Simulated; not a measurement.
CdI2, 3R-MoS2 type, relaxed with r2SCAN+rVV10: 4 runs, each a calculation of independent-particle optics. It is trigonal, R3m (No. 160); conventional cell a = 4.127 Å, c = 21.726 Å, 35.61 Å³ an atom. Around Cd lie 6 I at 3.04 Å; around I lie 3 Cd at 3.04 Å. The cell comes from a prototype generator: it can be a known phase or a hypothetical one. Spin polarisation is off.

```xyz
3
Lattice="2.0635 1.1914 7.2419 -2.0635 1.1914 7.2419 0.0000 -2.3827 7.2419" Properties=species:S:1:pos:R:3 pbc="T T T"
Cd    0.0000    0.0000    0.0009
I     0.0000    0.0000    9.1270
I     0.0000    0.0000    5.3560
```

On meshes this coarse, single peaks can be features of the mesh. No local fields, no excitons; the zone sum runs over the cells of the mesh, and ε∞ includes the bands left out of the spectrum. Up to four peaks are listed, those above 15 % of the tallest and inside the complete range; the four can differ from row to row. Rows marked drawn have settings drawn at random (some not listed).

| functional | k mesh | broadening (eV) | scissors (eV) | range (eV) | settings | direct gap on the mesh before scissors (eV) | ε∞ xx | ε∞ yy | ε∞ zz | complete up to (eV) | tallest peaks of mean ε₂ (eV) |
| --- | --- | --- | --- | --- | --- | --- | --- | --- | --- | --- | --- |
| PBE | 6×6×6 | 0.1 | 0.00 | 0–13 | chosen | 1.87 | 6.27 | 6.27 | 6.92 | 13.0 | 4.50 4.90 6.25 6.65 |
| r2SCAN | 6×6×6 | 0.1 | 0.00 | 0–13 | chosen | 2.38 | 5.48 | 5.48 | 5.95 | 13.0 | 4.90 5.30 6.65 6.95 |
| PBE | 6×6×6 | 0.1 | 0.93 (to HSE06) | 0–13 | chosen | 1.87 | 5.47 | 5.47 | 5.96 | 13.0 | 5.45 5.80 7.15 7.60 |
| r2SCAN | 4×4×4 | 0.05 | 1.00 | 0–10 | drawn | 2.38 | 4.85 | 4.85 | 5.21 | 10.0 | 5.00 6.00 8.00 9.40 |

The fundamental gap is indirect (1.73 eV with PBE on 6×6×6); the table holds the direct one. The two differ by only 0.14 eV.

No spin-orbit coupling is included; it can move band edges with weight on the heavy atoms by tenths of an eV.

Cost: 4 timed runs behind this (inputs of 3 atoms) took 56 s to 1.9 min of wall time each, on 4 threads of Arm Neoverse V1. Launch command: `dft run input.yaml --threads 4 --pin off --max-ram 3686MiB --backend cpu --events-out ev --progress --plain --runs-dir out`. The hosts were shared, and the program was a development build.
